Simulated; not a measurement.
The cell is AlGaN2, ordered on the zincblende lattice (I-42d) with 8 atoms a cell; cell and atoms were relaxed with r2SCAN. The symmetry is I-42d (No. 122, tetragonal); a = 4.431 Å, c = 8.871 Å in the conventional setting, 10.89 Å³ an atom. Around Al lie 4 N at 1.89 Å; around N lie 2 Al at 1.89 Å and 2 Ga at 1.95 Å; around Ga lie 4 N at 1.95 Å.

```
CELL_PARAMETERS angstrom
-2.21575 2.21575 4.43552
2.21575 -2.21575 4.43552
2.21575 2.21575 -4.43552
ATOMIC_POSITIONS crystal
Al 0.00000 0.00000 0.00000
N 0.37500 0.36242 0.48742
Al 0.75000 0.25000 0.50000
N 0.11242 0.62500 0.98742
Ga 0.50000 0.50000 0.00000
N 0.87500 0.88758 0.51258
Ga 0.25000 0.75000 0.50000
N 0.63758 0.12500 0.01258
```

The questions ask for values computed with an electronic-structure code on this geometry. The calculation is non-magnetic, and the structure need not be a phase that has been made.

Given (8×8×8 mesh): PBE gives a direct gap of 2.91 eV at Γ.

(1) How does the gap change from PBE to PBE+SOC (8×8×8)?

(2) What does r2SCAN give for the gap (8×8×8 mesh)?

(3) How does the gap change from PBE to HSE06 (6×6×6)?

(4) What are ε∞ and the Born charges with r2SCAN?

Results:

(1) With PBE+SOC the gap is 2.91 eV and direct, at Γ. The gap differs by 0.00 eV from PBE's.

(2) With r2SCAN the gap is 3.43 eV and direct, at Γ. The gap differs by +0.52 eV from PBE's.

(3) HSE06 gives a direct gap of 4.23 eV at Γ. The gap differs by +1.32 eV from PBE's.

(4) The clamped-ion dielectric constant comes out as 4.80 along x and y, 4.79 along z. Born charges, averaged over directions: Al +2.57, N -2.59, Ga +2.61 e. The program notes that the ground state's band table doesn't vouch for all the bands that the response reads.

Only the levels marked +SOC include spin-orbit coupling.

Time and hardware: 7 timed runs behind this (inputs of 8 atoms) took 10 s to 1.8 min of wall time each (median 56 s), on 2 threads of AMD EPYC 7R13 (Zen 3), plus one NVIDIA H100 GPU for 3 of the runs. Among them: PBE band structure, 11 s on 2 threads; r2SCAN single point, 17 s on 2 threads; PBE relaxation, 56 s on 2 threads; r2SCAN relaxation, 67 s on 2 threads; HSE06 single point, 1.8 min on one NVIDIA H100 GPU, with 2 threads. This isn't a like-for-like benchmark. The hosts were shared, so the times are rough. The program was a development build.
